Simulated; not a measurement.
# GaAs (Fm-3m): reference runs

Aim: a first look at GaAs with PBE, on the cell as given and on a disturbed one.

Everything below comes from runs of the program. Logs are shortened: lines on timing, memory, paths and dates and some standing lists are left out, and cuts for length are marked.

### Step 1. Starting point

Symmetry: Fm-3m, No. 225, cubic system. The conventional cell has a = 5.392 Å, b = 5.392 Å, c = 5.392 Å, α = 90.00°, β = 90.00°, γ = 90.00°. Ga (site symmetry m-3m) has 6 As at 2.70 Å as nearest neighbours. As (site symmetry m-3m) has 6 Ga at 2.70 Å as nearest neighbours.

The cell was built by a generator and needn't be a form met in nature.

### Step 2. Single point, PBE

input.yaml

```yaml
crystal:
  lattice:
    - [0.0, 2.69589, 2.69589]
    - [2.69589, 0.0, 2.69589]
    - [2.69589, 2.69589, 0.0]
  atoms:
    - { symbol: Ga, position: [0.0, 0.0, 0.0] }
    - { symbol: As, position: [0.5, 0.5, 0.5] }
hamiltonian:
  xc: pbe
  pseudopotentials: { kind: paw }
kpoints:
  mp_grid: { grid: [9, 9, 9] }
scf:
  occupations: { method: fermi_dirac, width: 0.05 }
output:
  forces: true
  stress: true
  eigenvalues: true
```

Potentials or basis: built-in PAW.

Run with:

```console
> dft run input.yaml --threads 2 --pin off --max-ram 5632MiB --backend cpu --events-out ev --progress --plain --runs-dir out
```

Log:

```text
Warning: RAYON_NUM_THREADS=2 ignored (pool sized by the plan → 2); use --threads N
Engine: dft, aarch64-unknown-linux-gnu
Pseudopotentials: kind: paw
Pseudopotential: Ga, paw, valence charge 13, recommended cutoff 420 eV (normal), Ga.paw
Pseudopotential: As, paw, valence charge 15, recommended cutoff 420 eV (normal), As.paw
Functional definition: PBE
  parameter kappa = 0.804
  parameter beta = 0.06672455060314922
  exchange = pbe_x(kappa = kappa, mu = beta*pi^2/3)
  correlation = pbe_c(beta = beta)
Crystal: 2 atoms, lattice volume = 39.187 Å³
Basis set: ecut = 420 eV, 749 PW (Γ), exchange–correlation on 54×54×54 points (8 copies of the dense FFT grid, shifted against one another)
Bands: 18, of which v1, the nominal top of the filled ones, is band 14 counted from 1 (13 counted from 0)
Symmetry: 48 space group operations
Space group: Fm-3m (ITA 225), of the structure as read, at distance tolerance 3.4e-5 Å
k-points: 35 of 729
Non-local potential: Ga, projectors of the file, l = 0: 2, l = 1: 2, l = 2: 3, l = 3: 1
Non-local potential: As, projectors of the file, l = 0: 2, l = 1: 2, l = 2: 3, l = 3: 1
PAW form: soft (Blöchl's): semilocal exchange-correlation on the pseudo side does not see the compensation charge
PAW one-centre angular grid: Ga, 590 points (default); XC on 64 Gauss nodes
PAW one-centre angular grid: As, 590 points (default); XC on 64 Gauss nodes
Initial density: superposition of atomic densities (neutral atoms: chi_scale 0, normalization atom), corrected by the library's trained network
Initial wavefunctions: pseudopotential atomic-orbital guess
Functional: x = pbe(κ = 0.804, μ = 0.2195149727645171), c = pbe(β = 0.06672455060314922)
SCF iter   1: F=—  HF=-8639.216361 eV  |F-HF|=—  |Δ(HF+E_count)|=         —  Δρ=2.42e-3  dr2=3.42e-3  ethr=1.77e-3  ⟨swp⟩=5.6  Hψ=2810  notcnv=0
preconditioner: auto → Kerker (q_TF=auto, 2.580 Å⁻¹)  [metal: Δε(μ)=0.021 eV  Ē_g=15.408 eV  σ=0.050 eV  W_gap=0.10  n_scr=14 (ndim 8)  ℏωp=25.2 eV  f_vac=0.000  D(μ)=1.46/eV (n_scr^D=14)]
SCF iter   2: F=—  HF=-8639.215371 eV  |F-HF|=—  |Δ(HF+E_count)|=   9.90e-4  Δρ=1.47e-3  dr2=1.11e-3  ethr=1.22e-5  ⟨swp⟩=1.5  Hψ=942  notcnv=0
SCF iter   3: F=—  HF=-8639.215268 eV  |F-HF|=—  |Δ(HF+E_count)|=   1.03e-4  Δρ=6.55e-4  dr2=1.28e-4  ethr=3.95e-6  ⟨swp⟩=2.0  Hψ=934  notcnv=0
SCF iter   4: F=—  HF=-8639.215164 eV  |F-HF|=—  |Δ(HF+E_count)|=   1.04e-4  Δρ=2.58e-4  dr2=1.67e-5  ethr=4.58e-7  ⟨swp⟩=2.0  Hψ=945  notcnv=0
SCF iter   5: F=—  HF=-8639.215169 eV  |F-HF|=—  |Δ(HF+E_count)|=   5.05e-6  Δρ=7.67e-5  dr2=2.94e-6  ethr=5.96e-8  ⟨swp⟩=2.0  Hψ=936  notcnv=0
SCF iter   6: F=—  HF=-8639.215170 eV  |F-HF|=—  |Δ(HF+E_count)|=   8.20e-7  Δρ=2.31e-5  dr2=2.74e-7  ethr=1.05e-8  ⟨swp⟩=2.0  Hψ=951  notcnv=0
SCF iter   7: F=—  HF=-8639.215170 eV  |F-HF|=—  |Δ(HF+E_count)|=   1.44e-7  Δρ=2.05e-5  dr2=9.13e-8  ethr=3.57e-10  ⟨swp⟩=5.6  Hψ=2914  notcnv=0
SCF iter   8: F=-8639.215170 eV  HF=-8639.215170 eV  |F-HF|=4.95e-10  |Δ(HF+E_count)|=   8.86e-8  Δρ=2.35e-6  dr2=1.36e-9  ethr=3.26e-10  ⟨swp⟩=4.5  Hψ=2455  notcnv=0
SCF 1 converged in 8 iterations: F = -8639.215170 eV  dr2 = 1.36e-9
SCF converged after 8 iterations
Free energy (F): -8639.215170 eV
Harris-Foulkes:  -8639.215170 eV  (|F-HF|=4.95e-10)
Internal energy: -8639.203923 eV  (E = F + TS)
E sigma→0 (E₀):  -8639.209546 eV
Entropy (-TS):   -0.011246 eV (-5.623 meV/atom)
Fermi energy:    10.122740 eV
--- Per-component energies (eV) ---
  E_band       = -259.007958
  E_kinetic    = 217.704479
  E_local      = -3403.399164  (includes V_loc(G=0)·N_el)
  E_nonlocal   = -246.535553
  E_hartree    = 1743.983237
  E_xc         = -148.111184
  E_vxc        = -136.936867  (∫ρ·V_xc dr)
  E_paw        = -3823.141099  (= ΣΔE_a)
  E_vpaw       = -177.808890  (= ΣTr[D̂ρ^β])
  E_aug_tail   = -0.000139  (compensation charges beyond the density's cutoff)
  E_ewald      = -2979.704500
  E_smearing   = -0.011246  (= −TS)
  E_closure    = 0.000000  (closes the sum)
  Σ components = -8639.215170   (vs F -8639.215170, Δ=0.00e0)
--- Forces (eV/Å), atoms counted from 1 ---
  atom   1  Ga    -0.00000000     0.00000000     0.00000000
  atom   2  As     0.00000000    -0.00000000     0.00000000
  max |Σ_I F_I| component: 1.51e-30 eV/Å
--- Stress (GPa, compression-positive) ---
        0.018373      -0.000000       0.000000
       -0.000000       0.018373      -0.000000
        0.000000       0.000000       0.018373
  P = ⅓ Tr σ = 0.0184 GPa (0.184 kbar)
--- Band table (eV; the first three rows and the last of 35) ---
  k-point 0: bands = ["-25.2383", "-25.2383", "-25.2319", "-25.2319", "-25.2319", "-4.6230", "-4.6230", "-4.6052", "-4.6052", "-4.6052", "-2.9540", "9.9934", "10.1681", "10.1681", "10.1681", "17.4617", "17.4617", "17.4617"]
  k-point 1: bands = ["-25.2383", "-25.2383", "-25.2319", "-25.2318", "-25.2318", "-4.6261", "-4.6261", "-4.6056", "-4.6024", "-4.6024", "-2.7907", "8.0715", "10.1582", "10.1582", "11.7073", "16.6020", "16.6020", "16.6286"]
  k-point 2: bands = ["-25.2383", "-25.2383", "-25.2317", "-25.2312", "-25.2312", "-4.6351", "-4.6351", "-4.6073", "-4.5939", "-4.5939", "-2.3131", "6.0030", "10.1651", "10.1651", "12.5716", "15.1061", "15.1061", "15.6753"]
  k-point 34: bands = ["-25.2391", "-25.2375", "-25.2312", "-25.2305", "-25.2289", "-4.7407", "-4.6305", "-4.6021", "-4.5907", "-4.5633", "0.1845", "4.2349", "6.1107", "6.1292", "12.1855", "14.3639", "17.1174", "18.6744"]
```

Wall time 1.1 s (2 threads of Arm Neoverse V1, shared host); peak memory 0.32 GiB.

What came out:

```
Free energy            : -8639.2152 eV
Pressure               : 0.0 GPa
Band gap on the k mesh : none (metal or under the smearing width)
```

### Step 3. Single point, PBE (atoms moved at random, drawn with an rms of 0.05 Å)

Changes to input.yaml since step 2:

```diff
@@ -6,4 +6,4 @@
   atoms:
-    - { symbol: Ga, position: [0.0, 0.0, 0.0] }
-    - { symbol: As, position: [0.5, 0.5, 0.5] }
+    - { symbol: Ga, position: [-0.014392, 0.010605, -0.00425] }
+    - { symbol: As, position: [0.486605, 0.497433, 0.503215] }
 hamiltonian:
```

Potentials or basis: built-in PAW.

Run with:

```console
> dft run input.yaml --threads 2 --pin off --max-ram 5632MiB --backend cpu --events-out ev --progress --plain --runs-dir out
```

Log:

```text
Warning: RAYON_NUM_THREADS=2 ignored (pool sized by the plan → 2); use --threads N
[... 9 set-up lines as earlier in the session ...]
Crystal: 2 atoms, lattice volume = 39.187 Å³
Basis set: ecut = 420 eV, 749 PW (Γ), exchange–correlation on 54×54×54 points (8 copies of the dense FFT grid, shifted against one another)
Bands: 18, of which v1, the nominal top of the filled ones, is band 14 counted from 1 (13 counted from 0)
Symmetry: 1 space group operations
Space group: P1 (ITA 1), of the structure as read, at distance tolerance 3.4e-5 Å
k-points: 365 of 729 (time reversal used)
[... 8 set-up lines as earlier in the session ...]
SCF iter   1: F=—  HF=-8639.214907 eV  |F-HF|=—  |Δ(HF+E_count)|=         —  Δρ=2.39e-3  dr2=3.33e-3  ethr=1.77e-3  ⟨swp⟩=5.7  Hψ=29601  notcnv=0
preconditioner: auto → Kerker (q_TF=auto, 2.580 Å⁻¹)  [metal: Δε(μ)=0.014 eV  Ē_g=15.409 eV  σ=0.050 eV  W_gap=0.07  n_scr=14 (ndim 8)  ℏωp=25.2 eV  f_vac=0.000  D(μ)=1.47/eV (n_scr^D=14)]
SCF iter   2: F=—  HF=-8639.213928 eV  |F-HF|=—  |Δ(HF+E_count)|=   9.79e-4  Δρ=1.46e-3  dr2=1.09e-3  ethr=1.19e-5  ⟨swp⟩=1.5  Hψ=9853  notcnv=0
SCF iter   3: F=—  HF=-8639.213830 eV  |F-HF|=—  |Δ(HF+E_count)|=   9.76e-5  Δρ=6.54e-4  dr2=1.25e-4  ethr=3.88e-6  ⟨swp⟩=2.0  Hψ=9830  notcnv=0
SCF iter   4: F=—  HF=-8639.213727 eV  |F-HF|=—  |Δ(HF+E_count)|=   1.03e-4  Δρ=2.57e-4  dr2=1.64e-5  ethr=4.47e-7  ⟨swp⟩=2.0  Hψ=9882  notcnv=0
SCF iter   5: F=—  HF=-8639.213733 eV  |F-HF|=—  |Δ(HF+E_count)|=   6.57e-6  Δρ=7.85e-5  dr2=3.00e-6  ethr=5.86e-8  ⟨swp⟩=2.0  Hψ=9865  notcnv=0
SCF iter   6: F=—  HF=-8639.213734 eV  |F-HF|=—  |Δ(HF+E_count)|=   7.59e-7  Δρ=2.26e-5  dr2=2.73e-7  ethr=1.07e-8  ⟨swp⟩=2.0  Hψ=9928  notcnv=0
SCF iter   7: F=—  HF=-8639.213734 eV  |F-HF|=—  |Δ(HF+E_count)|=   1.36e-7  Δρ=2.24e-5  dr2=1.12e-7  ethr=3.57e-10  ⟨swp⟩=5.9  Hψ=30765  notcnv=0
SCF iter   8: F=-8639.213734 eV  HF=-8639.213734 eV  |F-HF|=2.26e-10  |Δ(HF+E_count)|=   9.68e-8  Δρ=2.55e-6  dr2=1.61e-9  ethr=3.57e-10  ⟨swp⟩=4.4  Hψ=24962  notcnv=0
SCF 1 converged in 8 iterations: F = -8639.213734 eV  dr2 = 1.61e-9
SCF converged after 8 iterations
Free energy (F): -8639.213734 eV
Harris-Foulkes:  -8639.213734 eV  (|F-HF|=2.26e-10)
Internal energy: -8639.202450 eV  (E = F + TS)
E sigma→0 (E₀):  -8639.208092 eV
Entropy (-TS):   -0.011284 eV (-5.642 meV/atom)
Fermi energy:    10.124541 eV
--- Per-component energies (eV) ---
  E_band       = -259.011909
  E_kinetic    = 217.719085
  E_local      = -3403.954880  (includes V_loc(G=0)·N_el)
  E_nonlocal   = -246.532771
  E_hartree    = 1744.255145
  E_xc         = -148.116150
  E_vxc        = -136.943668  (∫ρ·V_xc dr)
  E_paw        = -3823.143459  (= ΣΔE_a)
  E_vpaw       = -177.811903  (= ΣTr[D̂ρ^β])
  E_aug_tail   = -0.000137  (compensation charges beyond the density's cutoff)
  E_ewald      = -2979.429283
  E_smearing   = -0.011284  (= −TS)
  E_closure    = -0.000000  (closes the sum)
  Σ components = -8639.213734   (vs F -8639.213734, Δ=0.00e0)
--- Forces (eV/Å), atoms counted from 1 ---
  atom   1  Ga    -0.02378163     0.03545171    -0.05154477
  atom   2  As     0.02378221    -0.03545255     0.05154600
  max |Σ_I F_I| component: 1.23e-6 eV/Å
--- Stress (GPa, compression-positive) ---
        0.020260       0.004622      -0.006800
        0.004622       0.053972       0.010195
       -0.006800       0.010195       0.120272
  P = ⅓ Tr σ = 0.0648 GPa (0.648 kbar)
--- Band table (eV; the first three rows and the last of 365) ---
  k-point 0: bands = ["-25.2368", "-25.2367", "-25.2305", "-25.2303", "-25.2303", "-4.6247", "-4.6245", "-4.6070", "-4.6067", "-4.6065", "-2.9550", "9.9925", "10.1653", "10.1686", "10.1741", "17.3540", "17.3995", "17.4492"]
  k-point 1: bands = ["-25.2368", "-25.2367", "-25.2303", "-25.2302", "-25.2301", "-4.6278", "-4.6276", "-4.6071", "-4.6041", "-4.6037", "-2.7917", "8.0721", "10.1550", "10.1617", "11.7073", "16.5518", "16.6028", "16.6576"]
  k-point 2: bands = ["-25.2367", "-25.2367", "-25.2301", "-25.2297", "-25.2295", "-4.6368", "-4.6367", "-4.6088", "-4.5955", "-4.5952", "-2.3140", "6.0035", "10.1606", "10.1674", "12.5698", "15.1066", "15.1123", "15.6730"]
  k-point 364: bands = ["-25.2369", "-25.2366", "-25.2294", "-25.2286", "-25.2285", "-4.6689", "-4.6522", "-4.6103", "-4.5813", "-4.5771", "-0.5898", "2.7484", "8.9342", "9.9580", "12.0046", "13.7297", "14.0128", "16.1699"]
```

Run time: 14 s. Hardware: 2 threads of Arm Neoverse V1, shared host; peak memory 0.54 GiB.

What came out:

```yaml
Free_energy: -8639.2137 eV
Pressure: 0.1 GPa
Largest_force: 0.067 eV/Å
Band_gap_on_the_k_mesh: none (metal or under the smearing width)
```

Forces on the atoms (eV/Å):
```
Ga  -0.024  0.035 -0.052
As   0.024 -0.035  0.052
```

Levels at points of the mesh, in eV from the Fermi level:
```tsv
k point	band 12	band 13	band 14	band 15	band 16	band 17
(0.00, 0.00, 0.00)	-0.13	0.04	0.04	0.05	7.23	7.27
```
